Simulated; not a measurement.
The calculation used DFT PBE, scalar-relativistic, plane waves, PAW. Several structures of SiBi2Te5 were relaxed, and the powder pattern of one of them was computed from 10° to 70° in 2θ (λ = 1.5406 Å; lines under 1 % are left out).

Cu Kα1 powder pattern (kinematic, no thermal factors).
2θ (°) (relative intensity): 12.01 (14), 12.74 (100), 17.01 (16), 17.54 (5), 21.31 (45), 25.63 (2), 27.05 (4), 27.39 (84), 28.39 (2), 30.00 (3), 30.93 (34), 34.42 (51), 35.51 (52), 36.84 (31), 37.61 (2), 38.63 (5), 38.87 (2), 40.83 (1), 40.84 (18), 42.71 (13), 43.40 (2), 44.31 (1), 46.29 (25), 46.94 (22), 48.00 (2), 49.47 (18), 51.30 (12), 52.68 (6), 52.69 (1), 52.88 (4), 54.44 (4), 55.77 (3), 55.96 (12), 57.47 (21), 58.75 (1), 59.49 (6), 62.36 (20), 64.45 (14), 64.47 (1), 64.63 (2), 66.02 (5), 67.20 (3), 67.36 (2), 67.38 (3)

**Question.** Which structure gives it?
A.

```
Si Bi Te
1.0
    -4.01070    4.01070    4.23496
     4.01070   -4.01070    4.23496
     4.01070    4.01070   -4.23496
Si Bi Te
1 2 5
Direct
  0.01843 0.01843 0.00000
  0.78869 0.28869 0.50000
  0.28869 0.78869 0.50000
  0.71422 0.18512 0.00000
  0.18512 0.18512 0.47090
  0.71422 0.71422 0.52910
  0.18512 0.71422 0.00000
  0.32851 0.32851 0.00000
```

B.

```
Si Bi Te
1.0
     7.36419    0.00000    0.00000
     0.00000    7.36419    0.00000
     0.00000    0.00000    6.94485
Si Bi Te
1 2 5
Direct
  0.00000 0.00000 0.03289
  0.50000 0.00000 0.90677
  0.00000 0.50000 0.90677
  0.24938 0.24938 0.13916
  0.75062 0.75062 0.13916
  0.75062 0.24938 0.13916
  0.24938 0.75062 0.13916
  0.00000 0.00000 0.67720
```

C.

```
Si Bi Te
1.0
     4.02742   -4.55774    0.00000
     4.02742    4.55774    0.00000
     0.00000    0.00000    8.52601
Si Bi Te
1 2 5
Direct
  0.00000 0.00000 0.00000
  0.67622 0.32378 0.00000
  0.32378 0.67622 0.00000
  0.74838 0.74838 0.22726
  0.25162 0.25162 0.22726
  0.25162 0.25162 0.77275
  0.74838 0.74838 0.77275
  0.50000 0.50000 0.50000
```

**Answer.** B. Its strongest line, at 2θ = 12.74°, has d = λ/(2 sin θ) = 6.945 Å and is the (0 0 1) reflection of the conventional P4mm cell with a = 7.364 Å, c = 6.945 Å. The others have their strongest lines at 30.7° (A); 30.5° (C).

The cells needn't be stable.
